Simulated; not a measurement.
## Calculated electric field gradients for WO₃ at a changed volume

The cell is a COD entry, relaxed with PBE at fixed cell and then changed (volume scaled by 0.98, ions relaxed).

```xyz
8
Lattice="5.5207 0.0000 0.0000 0.0000 5.5207 0.0000 0.0000 0.0000 3.7199" Properties=species:S:1:pos:R:3 pbc="T T T"
W     2.7603    0.0000    3.7174
W     0.0000    2.7603    0.0025
O     2.7603    0.0000    1.8593
O     0.0000    2.7603    1.8606
O     1.3802    4.1405    0.0000
O     4.1405    4.1405    0.0000
O     4.1405    1.3802    0.0000
O     1.3802    1.3802    0.0000
```

Atom numbers follow the list; atoms alike are taken as one site, whose name carries the number of the first.

Computed with an electronic-structure code: DFT, PBE, plane waves and PAW, scalar-relativistic, 420 eV cutoff, Γ-centred 6×6×8 k-points, Fermi–Dirac smearing 0.02 eV.

V_zz is the principal component of the electric field gradient with the largest magnitude, η = (V_xx − V_yy)/V_zz and C_Q = eQV_zz/h. Directions are in the Cartesian axes of the cell vectors above, for the atom listed; none is given where the gradient is under 0.02 or η is above 0.95.

```
site  first atom                first shell  V_zz (10²¹ V/m²)     η  direction of V_zz (x, y, z)
   W           1         6 O at 1.86–1.95 Å             -28.7  0.00               0.00 0.00 1.00
  O3           3  2 W at 1.86 Å, angle 180°              1.61  0.00               0.00 0.00 1.00
  O5           5  2 W at 1.95 Å, angle 180°              4.42  0.24               0.71 0.71 0.00
```

An axis of threefold or higher order runs through W and O3, so V_zz lies along it and η is zero. At O5 V_zz points along the line of its two bonds (within 1°).

Without spin–orbit coupling the gradients at and beside W can be off by some per cent, at some sites by more. With a gap of 0.5 eV on this mesh, the gradients can still move by some per cent as the k-mesh gets denser. The database positions were far from equilibrium, so the relaxed structure may not be the compound's real one.

Time and hardware: the run behind this (8 atoms in its input) took 20 s of wall time on one thread of Intel Xeon 6975P-C (Granite Rapids), with a peak memory of 0.57 GiB. The command was `dft run input.yaml --threads 1 --pin off --max-ram 3072MiB --backend cpu --events-out ev --progress --plain --runs-dir out`. The host was shared, and the program was a development build.
